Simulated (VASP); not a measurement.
# InP (F-43m) in VASP: further runs

The runs below take InP through relaxation of cell and atoms, single point, with PBE.

Program: VASP 6.6.1. These are calculated values, not measurements. Logs are shortened: lines on timing, memory, paths and dates and some standing lists are left out, and cuts for length are marked.

**Measured values to compare with.**

A printed reference work, data compilation reports, for a bulk crystal of InP at 1.6 K: band gap 1.4236 eV (direct).

The runs below are set against these values where they give the same quantity.

## Step 1: The cell of the first run

It takes space group F-43m (No. 216, cubic). The conventional cell has a = 5.960 Å, b = 5.960 Å, c = 5.960 Å, α = 90.00°, β = 90.00°, γ = 90.00°. In (site symmetry -43m) has 4 P at 2.58 Å within 3.4 Å. P (site symmetry -43m) has 4 In at 2.58 Å within 3.4 Å.

## Step 2: Relaxation of cell and atoms, PBE

Contents of INCAR:

```
PREC = Accurate
ENCUT = 500
EDIFF = 1E-7
ISMEAR = 0
SIGMA = 0.02
LREAL = False
LASPH = True
NELM = 120
ALGO = Normal
ISIF = 3
LWAVE = False
LCHARG = False
GGA = PE
IBRION = 2
NSW = 100
EDIFFG = -0.005
GGA_COMPAT = False
NELMIN = 4
```

Contents of KPOINTS:

```
Automatic mesh
0
Gamma
  10 10 10
```

Contents of POSCAR:

```
InP
1.0
    0.0000000000      2.9801820698      2.9801820698
    2.9801820698      0.0000000000      2.9801820698
    2.9801820698      2.9801820698      0.0000000000
In P
1 1
Direct
    0.0000000000      0.0000000000      0.0000000000
    0.7500000000      0.7500000000      0.7500000000
```

Potentials or basis: VASP PAW PBE potentials, release 64 (In_d, P).

Run with:

```bash
> cat potpaw_PBE.64/In_d/POTCAR potpaw_PBE.64/P/POTCAR > POTCAR
> mpirun -np 1 vasp_std > vasp.out
```

OUTCAR:

```text
PREC = Accurate
   ENCUT = 500
   EDIFF = 1E-7
   ISMEAR = 0
   LREAL = False
   LASPH = True
   NELM = 120
   ISIF = 3
   GGA = PE
   IBRION = 2
   NSW = 100
   EDIFFG = -0.005
   NELMIN = 4

 ion  position               nearest neighbor table
   1  0.000  0.000  0.000-   2 2.58   2 2.58   2 2.58   2 2.58
   2  0.750  0.750  0.750-   1 2.58   1 2.58   1 2.58   1 2.58

  LATTYP: Found a face centered cubic cell.
 ALAT       =     5.9603641396

  Lattice vectors:

 A1 = (   0.0000000000,   2.9801820698,   2.9801820698)
 A2 = (   2.9801820698,   0.0000000000,   2.9801820698)
 A3 = (   2.9801820698,   2.9801820698,   0.0000000000)

Analysis of symmetry for initial positions (statically):
=====================================================================
 Subroutine PRICEL returns:
 Original cell was already a primitive cell.

 Routine SETGRP: Setting up the symmetry group for a
 face centered cubic supercell.

 Subroutine GETGRP returns: Found 24 space group operations
 (whereof 24 operations were pure point group operations)
 out of a pool of 48 trial point group operations.

The static configuration has the point symmetry T_d .

Analysis of symmetry for dynamics (positions and initial velocities):
=====================================================================
 Subroutine PRICEL returns:
 Original cell was already a primitive cell.

 Routine SETGRP: Setting up the symmetry group for a
 face centered cubic supercell.

 Subroutine GETGRP returns: Found 24 space group operations
 (whereof 24 operations were pure point group operations)
 out of a pool of 48 trial point group operations.

The dynamic configuration has the point symmetry T_d .

 Subroutine INISYM returns: Found 24 space group operations
 (whereof 24 operations are pure point group operations),
 and found     1 'primitive' translations

----------------------------------------------------------------------------------------

                                     Primitive cell

  volume of cell :      52.9369

  direct lattice vectors                    reciprocal lattice vectors
     0.000000000  2.980182070  2.980182070    -0.167774984  0.167774984  0.167774984
     2.980182070  0.000000000  2.980182070     0.167774984 -0.167774984  0.167774984
     2.980182070  2.980182070  0.000000000     0.167774984  0.167774984 -0.167774984

  length of vectors
     4.214613901  4.214613901  4.214613901     0.290594797  0.290594797  0.290594797

  position of ions in fractional coordinates (direct lattice)
     0.000000000  0.000000000  0.000000000
     0.750000000  0.750000000  0.750000000

  ion indices of the primitive-cell ions
   primitive index   ion index
                 1           1
                 2           2

----------------------------------------------------------------------------------------

 KPOINTS: Automatic mesh

Automatic generation of k-mesh.
 Grid dimensions read from file:
 generate k-points for:   10   10   10

 Generating k-lattice:

  Cartesian coordinates                     Fractional coordinates (reciprocal lattice)
    -0.016777498  0.016777498  0.016777498     0.100000000  0.000000000  0.000000000
     0.016777498 -0.016777498  0.016777498     0.000000000  0.100000000  0.000000000
     0.016777498  0.016777498 -0.016777498     0.000000000  0.000000000  0.100000000

  Length of vectors
     0.029059480  0.029059480  0.029059480

  Shift w.r.t. Gamma in fractional coordinates (k-lattice)
     0.000000000  0.000000000  0.000000000

 Subroutine IBZKPT returns following result:
 ===========================================

 Found     47 irreducible k-points:

 Following reciprocal coordinates:
            Coordinates               Weight
  0.000000  0.000000  0.000000      1.000000
  0.100000  0.000000  0.000000      8.000000
  0.200000  0.000000  0.000000      8.000000
  0.300000  0.000000  0.000000      8.000000
  0.400000  0.000000  0.000000      8.000000
  0.500000  0.000000  0.000000      4.000000
[... 16 lines left out ...]
  0.300000  0.300000  0.000000      6.000000
  0.400000  0.300000  0.000000     24.000000
 [... further k-points ...]
   k-points           NKPTS =     47   k-points in BZ     NKDIM =     47   number of bands    NBANDS=     13
   number of dos      NEDOS =    301   number of ions     NIONS =      2
   total plane-waves  NPLWV =  32768
   dimension x,y,z NGX =    32 NGY =   32 NGZ =   32
   dimension x,y,z NGXF=    64 NGYF=   64 NGZF=   64
   ions per type =               1   1
   NGX,Y,Z   is equivalent  to a cutoff of  12.62, 12.62, 12.62 a.u.
   NGXF,Y,Z  is equivalent  to a cutoff of  25.24, 25.24, 25.24 a.u.
 SYSTEM =  unknown system
   PREC   = accura    normal or accurate (medium, high low for compatibility)
   ISTART =      0    job   : 0-new  1-cont  2-samecut
   ICHARG =      2    charge: 1-file 2-atom 10-const
   ISPIN  =      1    spin polarized calculation?
   LNONCOLLINEAR =      F non collinear calculations
   LSORBIT =      F    spin-orbit coupling
   LASPH  =      T    aspherical Exc in radial PAW
   ENCUT  =  500.0 eV  36.75 Ry    6.06 a.u.   7.68  7.68  7.68*2*pi/ulx,y,z
   NELM   =    120;   NELMIN=  4; NELMDL= -5     # of ELM steps
   EDIFF  = 0.1E-06   stopping-criterion for ELM
   LREAL  =      F    real-space projection
   EDIFFG = -.5E-02   stopping-criterion for IOM
   NSW    =    100    number of steps for IOM
   IBRION =      2    ionic relax: 0-MD 1-quasi-New 2-CG
   NFREE  =      1    steps in history (QN), initial steepest desc. (CG)
   ISIF   =      3    stress and relaxation
   ISYM   =      2    0-nonsym 1-usesym 2-fastsym
   POTIM  = 0.5000    time-step for ionic-motion
   TEBEG  =    0.0;   TEEND  =   0.0 temperature during run
   PSTRESS=    0.0 pullay stress
   NELECT =      18.0000    total number of electrons
   NUPDOWN=      -1.0000    fix difference up-down
   EMIN   =  10.00;   EMAX   =-10.00  energy-range for DOS
   EFERMI =   0.00;   METHOD = LEGACY
   ISMEAR =     0;   SIGMA  =   0.02  broadening in eV -4-tet -1-fermi 0-gaus
   EFERMI_NEDOS =   21; number of points for ismear=-14 and -15
   IALGO  =     38    algorithm
   IMIX   =      4    mixing-type and parameters
     AMIX     =   0.40;   BMIX     =  1.00
     AMIX_MAG =   1.60;   BMIX_MAG =  1.00
  volume/ion in A,a.u.               =      26.47       178.62
  Fermi-wavevector in a.u.,A,eV,Ry     =   1.142649  2.159294 17.764404  1.305647
  Thomas-Fermi vector in A             =   2.279346
   LORBIT       =      0    0 simple, 1 ext, 2 COOP (PROOUT), +10 PAW based schemes
   GGA     = PE    functional components
   LHFCALC =     F    Hartree Fock is set to
   AEXX    =    0.0000 exact exchange contribution
   IVDW    =     0    specifies the selected vdW correction
   LEPSILON=     F    determine dielectric tensor
   LRPA    =     F    only Hartree local field effects (RPA)
 conjugate gradient relaxation of ions
 non-spin polarized calculation
 Gauss-broadening in eV      SIGMA  =   0.02
  energy-cutoff  :      500.00
  volume of cell :       52.94
 maximum number of plane-waves:      1363
   NGX = 15   NGY = 15   NGZ = 15

--------------------------------------- Ionic step        1  -------------------------------------------

 number of electron      18.0000005 magnetization

 Free energy of the ion-electron system (eV)
  ---------------------------------------------------
  ext. energy  EPLUGINS =         0.00000000
  ---------------------------------------------------
  free energy    TOTEN  =        -8.40804308 eV

  energy without entropy =       -8.40804308  energy(sigma->0) =       -8.40804308

------------------------ aborting loop because EDIFF is reached ----------------------------------------

  FORCE on cell =-STRESS in cart. coord.  units (eV):
  Direction    XX          YY          ZZ          XY          YZ          ZX
  --------------------------------------------------------------------------------------
  -------------------------------------------------------------------------------------
  Total       -0.0231176     -0.0231176     -0.0231176      0.0000000      0.0000000     -0.0000000
  in kB       -0.6996740     -0.6996740     -0.6996740      0.0000000      0.0000000     -0.0000000
  external PRESSURE =      -0.6996740 kB  Pullay stress =       0.0000000 kB

 VOLUME and BASIS-vectors are now :
 -----------------------------------------------------------------------------
  energy-cutoff  :      500.00
  volume of cell :       52.94
      direct lattice vectors                 reciprocal lattice vectors
     0.000000000  2.980182070  2.980182070    -0.167774984  0.167774984  0.167774984
     2.980182070  0.000000000  2.980182070     0.167774984 -0.167774984  0.167774984
     2.980182070  2.980182070  0.000000000     0.167774984  0.167774984 -0.167774984
[... 37 lines left out ...]
 POSITION                                       TOTAL-FORCE (eV/Angst)
 -----------------------------------------------------------------------------------
      0.00000      0.00000      0.00000        -0.000000     -0.000000     -0.000000
      4.46778      4.46778      4.46778         0.000000      0.000000      0.000000
 -----------------------------------------------------------------------------------
    total drift:                                0.000000      0.000000      0.000000

  FREE ENERGIE OF THE ION-ELECTRON SYSTEM (eV)
  ---------------------------------------------------
  free  energy   TOTEN  =        -8.4080560543 eV

  energy  without entropy=       -8.4080560543  energy(sigma->0) =       -8.40805605

--------------------------------------- Ionic step        3  -------------------------------------------

 number of electron      18.0000005 magnetization

 Free energy of the ion-electron system (eV)
  ---------------------------------------------------
  ext. energy  EPLUGINS =         0.00000000
  ---------------------------------------------------
  free energy    TOTEN  =        -8.40805792 eV

  energy without entropy =       -8.40805792  energy(sigma->0) =       -8.40805792

 E-fermi :   4.7646     XC(G=0):  -9.0666

 val. band max:        4.6647547487   @ k =   0.0000   0.0000   0.0000
 cond. band min:       5.1084220067   @ k =   0.0000   0.0000   0.0000
 fundamental gap:      0.4436672580
 Fermi energy:         4.7645957730

 k-point     1 :       0.0000    0.0000    0.0000
  band No.  band energies     occupation
      1      -9.4313      2.00000
      2      -9.4313      2.00000
      3      -9.4313      2.00000
      4      -9.3023      2.00000
      5      -9.3023      2.00000
      6      -6.5270      2.00000
      7       4.6648      2.00000
      8       4.6648      2.00000
      9       4.6648      2.00000
     10       5.1084      0.00000
     11       8.7545      0.00000
     12       8.7545      0.00000
     13       8.7545      0.00000

 k-point     2 :       0.1000    0.0000    0.0000
  band No.  band energies     occupation
      1      -9.4412      2.00000
      2      -9.4271      2.00000
      3      -9.4271      2.00000
      4      -9.3023      2.00000
      5      -9.3023      2.00000
      6      -6.4210      2.00000
      7       3.4776      2.00000
      8       4.5510      2.00000
      9       4.5510      2.00000
     10       5.9625      0.00000
     11       8.7978      0.00000
[... 339 lines left out ...]
 k-point    24 :       0.4000    0.3000    0.0000
  band No.  band energies     occupation
      1      -9.5559      2.00000
      2      -9.3667      2.00000
      3      -9.3640      2.00000
      4      -9.3307      2.00000
      5      -9.2799      2.00000
      6      -4.9914      2.00000
      7       0.0513      2.00000
      8       2.6319      2.00000
      9       2.8800      2.00000
     10       6.9628      0.00000
     11       7.6500      0.00000
     12      11.3746      0.00000
     13      12.0113      0.00000

 [... further k-points ...]

------------------------ aborting loop because EDIFF is reached ----------------------------------------

  FORCE on cell =-STRESS in cart. coord.  units (eV):
  Direction    XX          YY          ZZ          XY          YZ          ZX
  --------------------------------------------------------------------------------------
  -------------------------------------------------------------------------------------
  Total        0.0016210      0.0016210      0.0016210     -0.0000000     -0.0000000     -0.0000000
  in kB        0.0491200      0.0491200      0.0491200     -0.0000000     -0.0000000     -0.0000000
  external PRESSURE =       0.0491200 kB  Pullay stress =       0.0000000 kB

 VOLUME and BASIS-vectors are now :
 -----------------------------------------------------------------------------
  energy-cutoff  :      500.00
  volume of cell :       52.87
      direct lattice vectors                 reciprocal lattice vectors
    -0.000000000  2.978955660  2.978955660    -0.167844056  0.167844056  0.167844056
     2.978955660  0.000000000  2.978955660     0.167844056 -0.167844056  0.167844056
     2.978955660  2.978955660  0.000000000     0.167844056  0.167844056 -0.167844056

 POSITION                                       TOTAL-FORCE (eV/Angst)
 -----------------------------------------------------------------------------------
      0.00000      0.00000      0.00000        -0.000000     -0.000000     -0.000000
      4.46843      4.46843      4.46843         0.000000      0.000000      0.000000
 -----------------------------------------------------------------------------------
    total drift:                                0.000000      0.000000      0.000000

  FREE ENERGIE OF THE ION-ELECTRON SYSTEM (eV)
  ---------------------------------------------------
  free  energy   TOTEN  =        -8.4080579205 eV

  energy  without entropy=       -8.4080579205  energy(sigma->0) =       -8.40805792

 reached required accuracy - stopping structural energy minimisation
```

Wall time 49 s (1 thread of Intel Xeon 8481C, shared host); peak memory 0.2 GiB.

Results:

```yaml
Free_energy: -8.4081 eV
Relaxed_volume: 26.44 Å³/atom
Relaxed_cell: a = 4.213 Å, b = 4.213 Å, c = 4.213 Å, α = 60.00°, β = 60.00°, γ = 60.00°
Space_group_after_relaxing_to_0.1_Å: F-43m (No. 216)
Energy_gained_by_relaxing: 0.0 meV/atom
Ionic_steps: 3
Pressure_after_relaxing: 0.0 GPa
Band_gap_on_the_k_mesh: 0.44 eV
```

Final structure:
```
In P
1.0
     0.00000    2.97896    2.97896
     2.97896    0.00000    2.97896
     2.97896    2.97896    0.00000
In P
1 1
Direct
  0.00000 0.00000 0.00000
  0.75000 0.75000 0.75000
```

Caveat: semilocal functionals underestimate gaps, and a narrow one can read as zero; spin-orbit coupling is left out, which moves the levels of the heavy elements. PBE gaps usually lie below the measured ones, often by a third to a half.

## Step 3: Single point, PBE

Contents of INCAR:

```
  PREC = Accurate
  ENCUT = 500
  EDIFF = 1E-6
  ISMEAR = 0
  SIGMA = 0.02
  LREAL = False
  LASPH = True
  NELM = 120
  ALGO = Normal
  ISIF = 2
  LWAVE = False
  LCHARG = False
  GGA = PE
  NBANDS = 16
  GGA_COMPAT = False
```

KPOINTS is that of step 2.

POSCAR is that of step 2.

Potentials or basis: VASP PAW PBE potentials, release 64 (In_d, P).

Run with:

```bash
> cat potpaw_PBE.64/In_d/POTCAR potpaw_PBE.64/P/POTCAR > POTCAR
> mpirun -np 1 vasp_std > vasp.out
```

OUTCAR:

```text
PREC = Accurate
   ENCUT = 500
   EDIFF = 1E-6
   ISMEAR = 0
   LREAL = False
   LASPH = True
   NELM = 120
   ISIF = 2
   GGA = PE

 ion  position               nearest neighbor table
   1  0.000  0.000  0.000-   2 2.58   2 2.58   2 2.58   2 2.58
   2  0.750  0.750  0.750-   1 2.58   1 2.58   1 2.58   1 2.58

  LATTYP: Found a face centered cubic cell.
 ALAT       =     5.9603641396

  Lattice vectors:

 A1 = (   0.0000000000,   2.9801820698,   2.9801820698)
 A2 = (   2.9801820698,   0.0000000000,   2.9801820698)
 A3 = (   2.9801820698,   2.9801820698,   0.0000000000)

Analysis of symmetry for initial positions (statically):
=====================================================================
 Subroutine PRICEL returns:
 Original cell was already a primitive cell.

 Routine SETGRP: Setting up the symmetry group for a
 face centered cubic supercell.

 Subroutine GETGRP returns: Found 24 space group operations
 (whereof 24 operations were pure point group operations)
 out of a pool of 48 trial point group operations.

The static configuration has the point symmetry T_d .

Analysis of symmetry for dynamics (positions and initial velocities):
[... 159 lines left out ...]
 E-fermi :   4.7994     XC(G=0):  -9.0617

 val. band max:        4.6514324474   @ k =   0.0000   0.0000   0.0000
 cond. band min:       5.0883577771   @ k =   0.0000   0.0000   0.0000
 fundamental gap:      0.4369253297
 Fermi energy:         4.7994311839

 k-point     1 :       0.0000    0.0000    0.0000
  band No.  band energies     occupation
      1      -9.4422      2.00000
      2      -9.4422      2.00000
      3      -9.4422      2.00000
      4      -9.3138      2.00000
      5      -9.3138      2.00000
      6      -6.5324      2.00000
[... 433 lines left out ...]
      3      -9.3753      2.00000
      4      -9.3421      2.00000
      5      -9.2915      2.00000
      6      -5.0002      2.00000
[... 8 lines left out ...]
     15      15.1808      0.00000
     16      17.0852      0.00000

 [... further k-points ...]

------------------------ aborting loop because EDIFF is reached ----------------------------------------

  FORCE on cell =-STRESS in cart. coord.  units (eV):
  Direction    XX          YY          ZZ          XY          YZ          ZX
  --------------------------------------------------------------------------------------
  -------------------------------------------------------------------------------------
  Total       -0.0245705     -0.0245705     -0.0245705      0.0000000      0.0000000     -0.0000000
  in kB       -0.7436463     -0.7436463     -0.7436463      0.0000000      0.0000000     -0.0000000
  external PRESSURE =      -0.7436463 kB  Pullay stress =       0.0000000 kB

 VOLUME and BASIS-vectors are now :
 -----------------------------------------------------------------------------
  energy-cutoff  :      500.00
  volume of cell :       52.94
      direct lattice vectors                 reciprocal lattice vectors
     0.000000000  2.980182070  2.980182070    -0.167774984  0.167774984  0.167774984
     2.980182070  0.000000000  2.980182070     0.167774984 -0.167774984  0.167774984
     2.980182070  2.980182070  0.000000000     0.167774984  0.167774984 -0.167774984

 POSITION                                       TOTAL-FORCE (eV/Angst)
 -----------------------------------------------------------------------------------
      0.00000      0.00000      0.00000        -0.000000     -0.000000     -0.000000
      4.47027      4.47027      4.47027         0.000000      0.000000      0.000000
 -----------------------------------------------------------------------------------
    total drift:                                0.000000      0.000000      0.000000

  FREE ENERGIE OF THE ION-ELECTRON SYSTEM (eV)
  ---------------------------------------------------
  free  energy   TOTEN  =        -8.4080424085 eV

  energy  without entropy=       -8.4080424085  energy(sigma->0) =       -8.40804241
```

stdout:

```text
POSCAR found type information on POSCAR InP
 POSCAR found :  2 types and       2 ions
 scaLAPACK will be used
 LDA part: xc-table for (Slater+PW92), standard interpolation
 POSCAR, INCAR and KPOINTS ok, starting setup
 FFT: planning ... GRIDC
 FFT: planning ... GRID_SOFT
 FFT: planning ... GRID
 WAVECAR not read
 entering main loop
```

Wall time 22 s (1 thread of Intel Xeon 8481C, shared host); peak memory 0.19 GiB.

What came out:

```yaml
Free_energy: -8.4080 eV
Pressure: -0.1 GPa
Band_gap_on_the_k_mesh: 0.44 eV
```

Caveat: semilocal functionals underestimate gaps, and a narrow one can read as zero; spin-orbit coupling is left out, which moves the levels of the heavy elements.

## Step 4: Against experiment

Step 3. Measured gap of InP: 1.4236 eV (direct; 1.6 K; a printed reference work, data compilation). This calculation gives 0.44 eV (-0.99 eV). Spin-orbit coupling on In is left out. The value is that of PBE, without temperature or zero-point motion. Semilocal functionals fall short of measured gaps as a rule.
